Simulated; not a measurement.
A crystal relaxed with r2SCAN in a PAW code has space group Cm (No. 8) and a = 12.131 Å, b = 2.910 Å, c = 5.420 Å, β = 101.1°.

```json
{"atom": "Ga", "site": "2a", "x": "0.1475", "y": "0.5000", "z": "0.3126"}
{"atom": "Ga", "site": "2a", "x": "0.3463", "y": "0.0000", "z": "0.6894"}
{"atom": "Ga", "site": "2a", "x": "0.0863", "y": "0.0000", "z": "0.7968"}
{"atom": "B", "site": "2a", "x": "0.4046", "y": "0.5000", "z": "0.2042"}
{"atom": "Xx", "site": "2a", "x": "0.4784", "y": "0.0000", "z": "0.2383"}
{"atom": "Xx", "site": "2a", "x": "0.0024", "y": "0.5000", "z": "0.7300"}
{"atom": "Xx", "site": "2a", "x": "0.1818", "y": "0.0000", "z": "0.5721"}
{"atom": "Xx", "site": "2a", "x": "0.3397", "y": "0.5000", "z": "0.4090"}
{"atom": "Xx", "site": "2a", "x": "0.3483", "y": "0.5000", "z": "0.9389"}
{"atom": "Xx", "site": "2a", "x": "0.1646", "y": "0.0000", "z": "0.1086"}
```

With r2SCAN the valence top lies at C₂–Y₂ (0.51 of the way from C₂) and the conduction bottom at Γ, 3.26 eV higher; the smallest vertical gap, at Γ, is 3.32 eV. HSE06 gives an indirect gap of 4.50 eV, from Γ–V₂ (0.33 of the way from Γ) to Γ; the least direct gap is 4.56 eV at Γ. With PBE the valence top lies at C₂–Y₂ (0.50 of the way from C₂) and the conduction bottom at Γ, 2.59 eV higher; the smallest vertical gap, at Γ, is 2.66 eV. Meshes: r2SCAN 10×10×6, HSE06 6×6×4, PBE 10×10×6. r2SCAN's ε∞ is 3.6, 3.8 and 3.7 along x, y and z.

Problem. Which element is Xx?
A. S
B. Te
C. O
D. Se

Solution. C. Xx is O: a 10-atom cell of Ga₃BO₆ built on β-Ga2O3 (relaxed group Cm). Around Ga lie 5 O at 1.86–2.01 Å; around Ga lie 6 O at 1.86–2.09 Å; around Ga lie 4 O at 1.77–1.84 Å; around B lie 4 O at 1.47–1.70 Å; around O lie 2 B at 1.70 Å and 1 Ga at 2.01 Å; around O lie 3 Ga at 1.77–1.86 Å; around O lie 4 Ga at 1.84–2.01 Å; around O lie 1 B at 1.48 Å and 2 Ga at 2.09 Å (further sites aren't listed).

(Calculated; spin-unpolarised; the phase may be known or hypothetical.)

The runs are scalar-relativistic, without spin-orbit coupling.

Where an edge lies off the special points, it is a point of the mesh or the k point where a search put PBE's edge or least direct gap, reused for the other functionals, whose own edges may lie a little apart; PBE's own value is read along its path and can be a few hundredths of an eV high.

The meshes of the hybrids are coarse, so their gaps aren't converged to the digits shown.

Run times: 7 timed runs behind this (inputs of 10 atoms) took 7.1 s to 2.8 min of wall time each (median 62 s), on 4 threads of AMD EPYC 9R45 (Zen 5). Of these: PBE band structure, 7.1 s; r2SCAN single point, 16 s; r2SCAN relaxation, 50 s; PBE relaxation, 62 s; HSE06 single point, 2.3 min. Launch command: `dft run input.yaml --threads 4 --pin off --max-ram 6451MiB --backend cpu --events-out ev --progress --plain --runs-dir out`. The times give a sense of scale, and aren't a controlled comparison. The hosts were shared, and the program was a development build.
